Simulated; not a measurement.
Free-standing sheet of WS2 (a trial structure of the 1H type), relaxed with PBE+D3(BJ):

```xyz
3
Lattice="3.1595 0.0000 0.0000 -1.5797 2.7362 0.0000 0.0000 0.0000 32.0000" Properties=species:S:1:pos:R:3 pbc="T T F"
W     0.0000    0.0000   16.0000
S     0.0000    1.8241   17.5759
S     0.0000    1.8241   14.4241
```

Method: DFT PBE+D3(BJ), scalar-relativistic, plane waves, PAW. Cutoff 420 eV; k points 12×12×1 on the computed 3-atom cell (Γ-centred); Gaussian smearing, width 0.02 eV; no spin polarisation. The sheet is isolated along c (Coulomb cut-off).

| Property | Result |
| --- | --- |
| Band gap on the sampled k points | 1.92 eV |
| Least direct gap | 1.92 eV (the gap is direct) |
| Ionisation potential from the Kohn-Sham band edge | 5.69 eV |
| Electron affinity from the Kohn-Sham band edge | 3.77 eV |

**Question.** What does PBE+D3(BJ) with spin-orbit coupling give at the same atoms (12×12×1 mesh, 420 eV)?

**Answer.** Band gap on the sampled k points 1.64 eV; least direct gap 1.66 eV; ionisation potential from the Kohn-Sham band edge 5.47 eV; electron affinity from the Kohn-Sham band edge 3.83 eV.

**Question.** What does r2SCAN give at the same atoms (12×12×1 mesh, 500 eV)?

**Answer.** Band gap on the sampled k points 2.05 eV; least direct gap 2.05 eV (the gap is direct); ionisation potential from the Kohn-Sham band edge 5.90 eV; electron affinity from the Kohn-Sham band edge 3.85 eV.

Spin-orbit coupling is left out, which matters for the bands of heavy elements.

Cost: 3 runs of about 1.9 core-minutes in all, on Intel Xeon 6975P-C (Granite Rapids) (shared hosts).